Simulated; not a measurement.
Input

```yaml
crystal:
  lattice:
    - [5.617712712, 0.0, 0.0]
    - [-2.808856356, 4.8650819198, 0.0]
    - [0.0, 0.0, 3.3499749163]
  atoms:
    - { symbol: Sb, position: [0.0, 0.0, 0.0] }
    - { symbol: Sb, position: [0.3333333333, 0.6666666667, 0.5] }
    - { symbol: Sb, position: [0.6666666667, 0.3333333333, 0.5] }
hamiltonian:
  xc: rpbe
  pseudopotentials:
    kind: paw
    paw:
      Sb: "pseudopotentials/Sb.paw"
basis:
  ecutwfc: 420
  fft_grid_basis: typed
kpoints:
  mp_grid: { grid: [8, 8, 11], shift: [0, 0, 0] }
magnetization:
  spin_polarized: false
scf:
  occupations: { method: fermi_dirac, width: 0.1 }
  lower_state_search: "off"
output:
  stress: true
  write_density: true
  write_potential: true
  elf: true
  volumetric_format: npy
```

Output

```
Engine: dft, aarch64-unknown-linux-gnu
Pseudopotentials: kind: paw
Pseudopotential: Sb, paw, valence charge 15, recommended cutoff 420 eV (normal) 
Functional definition: RPBE
  parameter kappa = 0.804
  parameter beta = 0.06672455060314922
  exchange = rpbe_x(kappa = kappa, mu = beta*pi^2/3)
  correlation = pbe_c(beta = beta)
Crystal: 3 atoms, lattice volume = 91.557 Å³
Basis set: ecut = 420 eV, 1811 PW (Γ)
Bands: 27, of which v1, the nominal top of the filled ones, is band 23 counted from 1 (22 counted from 0)
Symmetry: 24 space group operations
Space group: P6/mmm (ITA 191), of the structure as read, at distance tolerance 4.5e-5 Å
k-points: 60 of 704
Non-local potential: Sb, projectors of the file, l = 0: 2, l = 1: 2, l = 2: 2, l = 3: 2
PAW form: soft (Blöchl's): semilocal exchange-correlation on the pseudo side does not see the compensation charge
PAW frozen core: Sb, regenerated for the run's functional, and the local potential with it (the file was generated under x = pbe(κ = 0.804, μ = 0.2195149727645171), c = pbe(β = 0.06672455060314922))
PAW one-centre angular grid: Sb, 590 points (default); XC on 64 Gauss nodes
Initial density: superposition of atomic densities (neutral atoms: chi_scale 0, normalization atom), corrected by the library's trained network
Initial wavefunctions: pseudopotential atomic-orbital guess
Functional: x = rpbe, c = pbe(β = 0.06672455060314922)
SCF iter   1: F=—  HF=-19478.689943 eV  |F-HF|=—  |Δ(HF+E_count)|=         —  Δρ=3.14e-3  dr2=1.10e-2  ethr=1.77e-3  ⟨swp⟩=6.3  Hψ=6932  notcnv=0
SCF iter   2: F=—  HF=-19478.686583 eV  |F-HF|=—  |Δ(HF+E_count)|=   3.36e-3  Δρ=1.42e-3  dr2=3.15e-3  ethr=2.44e-5  ⟨swp⟩=2.9  Hψ=3500  notcnv=0
SCF iter   3: F=—  HF=-19478.686392 eV  |F-HF|=—  |Δ(HF+E_count)|=   1.91e-4  Δρ=4.32e-4  dr2=1.98e-4  ethr=7.00e-6  ⟨swp⟩=1.7  Hψ=1699  notcnv=0
SCF iter   4: F=—  HF=-19478.686406 eV  |F-HF|=—  |Δ(HF+E_count)|=   1.41e-5  Δρ=1.15e-4  dr2=1.42e-5  ethr=4.41e-7  ⟨swp⟩=2.0  Hψ=1974  notcnv=0
SCF iter   5: F=—  HF=-19478.686409 eV  |F-HF|=—  |Δ(HF+E_count)|=   3.17e-6  Δρ=3.11e-5  dr2=1.19e-6  ethr=3.16e-8  ⟨swp⟩=2.0  Hψ=2066  notcnv=0
SCF iter   6: F=-19478.686409 eV  HF=-19478.686409 eV  |F-HF|=3.31e-8  |Δ(HF+E_count)|=   1.16e-7  Δρ=9.06e-6  dr2=7.90e-8  ethr=2.22e-10  ⟨swp⟩=7.6  Hψ=11093  notcnv=0
SCF 1 converged in 6 iterations: F = -19478.686409 eV  dr2 = 7.90e-8
SCF converged after 6 iterations
Free energy (F): -19478.686409 eV
Harris-Foulkes:  -19478.686409 eV  (|F-HF|=3.31e-8)
Internal energy: -19478.615456 eV  (E = F + TS)
E sigma→0 (E₀):  -19478.650933 eV
Entropy (-TS):   -0.070953 eV (-23.651 meV/atom)
Fermi energy:    9.771715 eV
--- Per-component energies (eV) ---
  E_band       = -510.786856
  E_kinetic    = 613.272905
  E_local      = -4608.542677  (includes V_loc(G=0)·N_el)
  E_nonlocal   = 1082.079676
  E_hartree    = 2081.909961
  E_xc         = -413.083828
  E_vxc        = -284.340843  (∫ρ·V_xc dr)
  E_paw        = -13749.416134  (= ΣΔE_a)
  E_vpaw       = -1477.094976  (= ΣTr[D̂ρ^β])
  E_aug_tail   = -0.000004  (compensation charges beyond the density's cutoff)
  E_ewald      = -4484.805891
  E_core_change = -0.029463  (= ΣΔE_core)
  E_smearing   = -0.070953  (= −TS)
  E_closure    = 0.000000  (closes the sum)
  Σ components = -19478.686409   (vs F -19478.686409, Δ=0.00e0)
--- Stress (GPa, compression-positive) ---
       -3.249927       0.000000       0.000000
        0.000000      -3.249927       0.000000
        0.000000       0.000000      -4.340990
  P = ⅓ Tr σ = -3.6136 GPa (-36.136 kbar)
--- Band table (eV; the first three rows and the last of 60) ---
  k-point 0: bands = ["-19.5210", "-19.4939", "-19.4939", "-19.4802", "-19.4646", "-19.4646", "-19.4581", "-19.4581", "-19.4480", "-19.4480", "-19.4389", "-19.3981", "-19.3981", "-19.3889", "-19.3889", "-2.1637", "1.6141", "1.8292", "6.3654", "6.3654", "6.6361", "6.6361", "11.3029", "14.3330", "14.3330", "14.6732", "14.6839"]
  k-point 1: bands = ["-19.5154", "-19.4937", "-19.4937", "-19.4743", "-19.4668", "-19.4668", "-19.4585", "-19.4585", "-19.4493", "-19.4493", "-19.4332", "-19.3975", "-19.3975", "-19.3902", "-19.3902", "-2.0596", "1.6808", "1.9245", "6.4565", "6.4565", "6.7478", "6.7478", "10.2769", "13.8004", "13.8134", "14.2298", "14.2298"]
  k-point 2: bands = ["-19.5001", "-19.4932", "-19.4932", "-19.4727", "-19.4727", "-19.4597", "-19.4597", "-19.4587", "-19.4528", "-19.4528", "-19.4177", "-19.3960", "-19.3960", "-19.3938", "-19.3938", "-1.7505", "1.8560", "2.2045", "6.7195", "6.7195", "7.0802", "7.0802", "8.5875", "12.0774", "12.1370", "13.8016", "13.8016"]
  k-point 59: bands = ["-19.5132", "-19.4895", "-19.4893", "-19.4791", "-19.4782", "-19.4750", "-19.4628", "-19.4350", "-19.4273", "-19.4243", "-19.4046", "-19.4044", "-19.3959", "-19.3947", "-19.3667", "1.3051", "1.6424", "1.8735", "5.2890", "5.7200", "6.2317", "8.8460", "9.9577", "10.4024", "10.5884", "11.3509", "13.8696"]
```

Timing: the RPBE equation of state behind this (3 atoms in its input) took 4.9 s on 2 threads (processor not recorded). The program was a development build.
